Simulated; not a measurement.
**CuO under changes of volume**

One of the cells (11.721 Å³/atom); the others are scaled copies at fixed shape and fractional positions:

```xyz
4
Lattice="3.1755 0.0000 0.0000 0.0000 3.1755 0.0000 0.0000 0.0000 4.6495" Properties=species:S:1:pos:R:3 pbc="T T T"
Cu    0.0000    0.0000    0.0000
Cu    1.5877    1.5877    0.0000
O     1.5877    0.0000    1.2414
O     0.0000    1.5877    3.4081
```

The cell was built by a generator and needn't be a form met in nature.

* Program: an electronic-structure code
* Functional: PBE
* Potentials or basis: NC
* Cutoff: 1252 eV (not typed: the program's choice for these potentials)
* k mesh: 8 × 8 × 6
* Occupations: fermi-dirac, width 0.05 eV
* Spin: no spin polarisation

```tsv
volume (Å³/atom)	energy over the lowest point (meV/atom)	pressure (GPa)	largest force (eV/Å)
11.018	152.53	29.8	0.081
11.252	112.59	25.1	0.377
11.487	79.27	20.8	0.648
11.721	?	?	?
11.956	29.92	13.4	1.125
12.190	12.78	10.3	1.335
12.424	0.00	7.4	1.527
```

**Question.** What does the run at 11.721 Å³/atom give?

**Answer.** Energy over the lowest point 51.91 meV/atom; pressure 16.9 GPa; largest force 0.897 eV/Å.

Worked out: A Birch-Murnaghan fit of order 3 (a polynomial in V^(-2/3)) to the other rows has no minimum within the range. It gives 51.95 meV/atom at 11.721 Å³/atom, against the run's 51.91, and -dE/dV = 16.8 GPa, against 16.9.

Energies are extrapolated to zero smearing.

Caveats: the run has no spin polarisation; forces of over 1 eV/Å show positions far from the minimum, so gaps and moduli don't describe the material at rest (some runs).

Cost: 7 timed runs behind this (PBE single point; inputs of 4 atoms) took 8.1 to 12 s of wall time each (median 8.8 s), on 2 threads of Arm Neoverse V1. Launch command: `dft run input.yaml --threads 2 --pin off --max-ram 5632MiB --backend cpu --events-out ev --progress --plain --runs-dir out`. The hosts were shared, so the times are rough. The program was a development build.
